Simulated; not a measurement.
**EuSe: computed DOS**

```cif
data_structure
_symmetry_space_group_name_H-M 'F-43m'
_symmetry_Int_Tables_number 216
_cell_length_a 6.8146
_cell_length_b 6.8146
_cell_length_c 6.8146
_cell_angle_alpha 90.000
_cell_angle_beta 90.000
_cell_angle_gamma 90.000
_cell_volume 316.46
loop_
_atom_site_label
_atom_site_type_symbol
_atom_site_symmetry_multiplicity
_atom_site_Wyckoff_symbol
_atom_site_fract_x
_atom_site_fract_y
_atom_site_fract_z
_atom_site_occupancy
Eu1 Eu 4 a 0.00000 0.00000 0.00000 1
Se1 Se 4 d 0.25000 0.25000 0.75000 1
```

The runs use the primitive cell with vectors (0.000, 3.407, 3.407), (3.407, 0.000, 3.407), (3.407, 3.407, 0.000) Å, to which the k mesh refers.

The cell was built from the zincblende type and relaxed in the same program, and has space group F-43m; it needn't be a known or the stable phase.

Where the f shell is localised, expect the real compound to differ from this run without U.

The magnetic state is the one reached from the start moments; no search over orders was made, so it needn't be the ground state.

No spin–orbit coupling, which matters for the heavy atoms here.

Theory: DFT, PBE, all-electron LAPW, scalar-relativistic.

Settings: a Γ-centred 11×11×11 k mesh, Fermi–Dirac smearing of 0.05 eV, basis error target 0.5 meV/atom, spin-polarised from start moments Eu1 7 μB, ending with a cell moment of 7.00 μB.

States per eV and cell, averaged over 0.6 eV, from -12.9 to 3.1 eV, with energies (bin centres) from the valence-band top; empty bins are left out. The partial columns, the largest 4 alone, are projections on Löwdin-orthogonalised atomic shells (those that the program's projection atoms carry: the occupied ones and, for some elements, an empty d or f shell; other empty shells have no column), summed over atoms of an element and both spins. Weights on diffuse s and p shells depend on that basis and aren't pure angular character.

| E (eV) | spin-up | spin-down | Eu 4f | Eu 5d | Se 4p | Se 4s |
| --- | --- | --- | --- | --- | --- | --- |
| -12.7 | 1.66 | 1.66 | 0.01 | 0.34 | 0.00 | 2.68 |
| -3.7 | 1.64 | 1.56 | 0.03 | 0.46 | 2.26 | 0.01 |
| -3.1 | 3.02 | 2.28 | 0.07 | 0.97 | 4.14 | 0.00 |
| -2.5 | 0.33 | 1.16 | 0.02 | 0.14 | 1.30 | 0.00 |
| -0.7 | 0.01 | 0.00 | 0.00 | 0.00 | 0.00 | 0.00 |
| -0.1 | 11.66 | 0.00 | 11.43 | 0.12 | 0.04 | 0.00 |
| 0.5 | 0.47 | 0.02 | 0.03 | 0.36 | 0.01 | 0.01 |
| 1.1 | 0.74 | 0.62 | 0.05 | 0.94 | 0.07 | 0.04 |
| 1.7 | 1.21 | 0.85 | 0.06 | 1.37 | 0.17 | 0.04 |
| 2.3 | 1.71 | 1.56 | 0.08 | 2.51 | 0.23 | 0.04 |
| 2.9 | 1.00 | 1.03 | 0.07 | 1.61 | 0.07 | 0.02 |

**Question.** Which of the resolved shells contributes most in the top eV of the valence band?

**Answer.** Eu 4f, with 98 % of all states there; Eu 5d follows with 1 %.

**Question.** Where is the centre of the filled Eu 4f states between -14 eV and the top of the filled states?

**Answer.** -0.15 eV from the valence-band top.

The run behind this (2 atoms in its input) took 3.1 min (wall time) on one thread (processor not recorded). The program was a development build.
